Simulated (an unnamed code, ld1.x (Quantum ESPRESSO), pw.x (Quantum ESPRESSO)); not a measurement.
# Re (Z = 75): does the TM potential hold in the solid?

- Element: Re (Z = 75)
- Generator: ld1.x (Quantum ESPRESSO) 7.5
- Type: norm-conserving Troullier–Martins (Kleinman–Bylander form)
- Functional: PBE
- Relativity: scalar-relativistic
- Frozen core: [Xe] 4f14
- Valence charge: 7
- Reference configuration: 5d5 6s2 6p0
- Partial waves: 6s (bound): rc 2.74 bohr; 5d (bound): rc 2.55 bohr; 6p (bound, empty): rc 3.90 bohr
- Local potential: the p channel
- Core correction: none

Crystal test: diamond Re in pw.x 7.5, no spin, 8³ k-points, Fermi–Dirac smearing 0.01 Ry, cutoffs 45/180 Ry. The reference is all-electron LAPW (unnamed code) with the same functional, mesh and smearing; V0 and B0 come from Birch–Murnaghan fits to the pressures at five volumes. Errors are pseudo minus all-electron; Δ is the rms difference of the E(V) curves that follow from these fits, minima aligned, over ±6 % about the mean V0. Mesh and smearing are coarse, so the numbers serve the comparison and aren't converged zero-temperature values; the lattice is a test structure that the element need not adopt.

All-electron: a0 = 5.652 Å (V0 = 22.57 Å³/atom), B0 = 176.6 GPa.

Task: How far does the potential miss the all-electron equation of state?

Result: mean pressure error (GPa): +18.36. The pressure does not cross zero within the volumes sampled, so no fit is given. The largest radius (3.90 bohr) exceeds half the bond length (2.31 bohr), so the spheres overlap, which is one possible source of error among others. This is a poor potential for the solid. Atomic configuration tests: 1 of 7 tests not solved or not reliable.

| V (Å³/atom) | P all-electron (GPa) | P pseudo (GPa) |
| --- | --- | --- |
| 21.456 | 9.93 | 32.35 |
| 22.020 | 4.57 | 24.67 |
| 22.585 | -0.13 | 17.97 |
| 23.150 | -4.26 | 12.10 |
| 23.714 | -7.88 | 6.96 |

Task: At the middle volume, how do free energy and pressure move when the wave cutoff is lowered (ecutrho kept at four times it)?

Result:

```csv
cutoff (Ry),shift of F (meV/atom),shift of P (GPa)
20,+1943.6,-59.59
27,+129.8,-7.42
36,+1.9,+0.06
```

The run at the middle volume (29 k-points, 7 iterations) took about 9.1 s on one core of a shared host (Neoverse-V1, 32 threads, 247 GiB, load 21).
